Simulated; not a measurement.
Level of theory: DFT PBE, scalar-relativistic, plane waves, PAW. Several structures of Rb₂Se₃I from a search were relaxed, and the powder pattern of one of them was computed from 10° to 70° in 2θ (λ = 1.5406 Å).

Cu Kα1 powder pattern (kinematic, no thermal factors).
2θ (°) (relative intensity): 17.07 (25), 18.83 (2), 20.70 (100), 25.52 (23), 25.73 (11), 32.08 (52), 32.92 (14), 34.06 (34), 34.55 (16), 37.31 (4), 38.19 (15), 39.20 (14), 39.63 (7), 42.11 (57), 42.24 (1), 46.62 (2), 47.86 (3), 48.46 (2), 52.09 (16), 52.44 (20), 52.90 (4), 54.45 (6), 55.67 (18), 56.65 (3), 58.25 (18), 58.77 (3), 59.31 (4), 59.51 (7), 62.61 (1), 63.31 (3), 66.01 (6), 67.09 (10), 69.03 (9), 69.52 (2)

Task: Which structure gives it?
A.

```
Rb Se I
1.0
     5.43777    0.00000    0.00000
    -2.71889    4.70925    0.00000
     0.00000    0.00000   10.37729
Rb Se I
2 3 1
Direct
  0.33333 0.66667 0.29729
  0.66667 0.33333 0.70271
  0.50000 0.00000 0.00000
  0.00000 0.50000 0.00000
  0.50000 0.50000 0.00000
  0.00000 0.00000 0.50000
```

B.

```
Rb Se I
1.0
     4.85169    0.00000    0.00000
     0.00000    4.87590    0.00000
     0.00000    0.00000   10.50642
Rb Se I
2 3 1
Direct
  0.00000 0.00000 0.04862
  0.00000 0.50000 0.49007
  0.50000 0.50000 0.82191
  0.50000 0.50000 0.04316
  0.50000 0.00000 0.74881
  0.50000 0.00000 0.34743
```

C.

```
Rb Se I
1.0
     3.04084   -6.16053    0.00000
     3.04084    6.16053    0.00000
    -0.29914    0.00000    7.36188
Rb Se I
2 3 1
Direct
  0.47876 0.52124 0.50000
  0.80859 0.19141 0.00000
  0.79451 0.20549 0.50000
  0.05007 0.64721 0.59861
  0.35279 0.94993 0.40139
  0.49559 0.50441 0.00000
```

D.

```
Rb Se I
1.0
     4.78638   -5.32229    0.00000
     4.78638    5.32229    0.00000
     0.00000    0.00000    5.07713
Rb Se I
2 3 1
Direct
  0.00000 0.50000 0.50000
  0.50000 0.00000 0.50000
  0.37681 0.37681 0.00000
  0.62319 0.62319 0.00000
  0.50000 0.50000 0.50000
  0.00000 0.00000 0.50000
```

Result: A. Its strongest line, at 2θ = 20.70°, has d = λ/(2 sin θ) = 4.288 Å and is the (1 0 1) reflection of the conventional P-3m1 cell with a = 5.438 Å, c = 10.377 Å. The others have their strongest lines at 26.2° (C2); 27.3° (Pmm2); 30.7° (Cmmm). In energy it lies 57 meV/atom above the lowest of those shown.

These are computed cells and needn't be stable.

Run times: 4 of the runs behind this (PBE cell relaxation; inputs of 6 atoms) took 74 s to 13 min of wall time each, on 1 to 4 threads of Arm Neoverse V1. Launch command of the longest: `dft run input.yaml --threads 4 --pin off --max-ram 10240MiB --backend cpu --events-out ev --progress --plain --runs-dir out`. The hosts were shared with other jobs. The program was a development build.
